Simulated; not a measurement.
Method: DFT PBE, scalar-relativistic, plane waves, PAW. All cells share a 420 eV cutoff and Γ-centred k meshes spaced at most about 0.3 Å⁻¹ (about 0.25 or finer for metals, 2π included). No spin polarisation.

These are static total energies at zero pressure.

Question: Order these relaxed structures of Ga2SnTe2 by energy, lowest first, with the energy over the lowest of them.
A.

```xyz
5
Lattice="5.5282 0.0000 0.0000 0.0000 5.5282 0.0000 0.0000 0.0000 4.7380" Properties=species:S:1:pos:R:3 pbc="T T T"
Ga    2.7641    2.7641    3.5542
Ga    2.7641    2.7641    1.1838
Sn    0.0000    0.0000    0.0000
Te    2.7641    0.0000    2.3690
Te    0.0000    2.7641    2.3690
```

B.

```xyz
5
Lattice="4.1018 0.0000 0.0000 0.0000 4.1018 0.0000 0.0000 0.0000 8.1763" Properties=species:S:1:pos:R:3 pbc="T T T"
Ga    0.0000    2.0509    4.0881
Ga    2.0509    0.0000    4.0881
Sn    0.0000    0.0000    0.0000
Te    2.0509    2.0509    1.7294
Te    2.0509    2.0509    6.4468
```

Answer: B (0 meV/atom), A (153 meV/atom). Forms: B P4/mmm; A P4/mmm. Counting Te atoms around Ga and Sn (those within 1.25 times the shortest such distance or 1.15 times the sum of covalent radii; the shortest distance is added where it is long for a bond): B has Ga 4 from 3.1 Å, Sn 8 from 3.4 Å; A has Ga 4, Sn 8 from 3.6 Å. Both come from invented guesses. The lowest form computed isn't among them: it has space group P-3m1 (No. 164), 33.5 Å³/atom and lies 38 meV/atom below the best shown.

These runs have no spin–orbit coupling, which can matter for Te. Cells relaxed within their symmetry can be saddle points. Some types were kept out of the candidates beforehand, so the set may lack a known form.
